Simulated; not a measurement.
Method: DFT PBE, scalar-relativistic, plane waves, PAW. Settings: cutoff 420 eV, Γ-centred meshes spaced at most about 0.3 Å⁻¹, and about 0.25 Å⁻¹ or finer for metals (2π included), Gaussian smearing. No spin polarisation.

These are static total energies at zero pressure.

Question: Which of these relaxed structures of Zn3SnO is the lowest in energy?
A.

Space group P6/mmm (No. 191). a = 5.489 Å, b = 5.489 Å, c = 4.182 Å, α = 90.00°, β = 90.00°, γ = 120.00°
```tsv
atom	site	symmetry	x	y	z
Zn	3g	mmm	0.5000	0.0000	0.5000
Sn	1b	6/mmm	0.0000	0.0000	0.5000
O	1a	6/mmm	0.0000	0.0000	0.0000
```

B.

Space group P3m1 (No. 156). a = 3.252 Å, b = 3.252 Å, c = 9.523 Å, α = 90.00°, β = 90.00°, γ = 120.00°
| atom | site | symmetry | x | y | z |
| --- | --- | --- | --- | --- | --- |
| Zn | 1a | 3m. | 0.0000 | 0.0000 | 0.2165 |
| Zn | 1b | 3m. | 0.3333 | 0.6667 | 0.9273 |
| Zn | 1c | 3m. | 0.6667 | 0.3333 | 0.7121 |
| Sn | 1b | 3m. | 0.3333 | 0.6667 | 0.4509 |
| O | 1a | 3m. | 0.0000 | 0.0000 | 0.0132 |

Answer: B. The other, A, lies 0.37 eV/atom higher. Counting Sn or Zn atoms around O (for each partner element, those within 1.25 times its shortest distance or 1.15 times the sum of covalent radii, where it is the nearest in units of that sum or under 1.3): B has O 4; A has O 2. Both come from invented guesses. The lowest form computed isn't among them: it has space group Pm (No. 6), 17.5 Å³/atom and lies 8 meV/atom below the best shown.

Cells relaxed within their symmetry can be saddle points. Some types were kept out of the candidates beforehand, so the set may lack a known form.
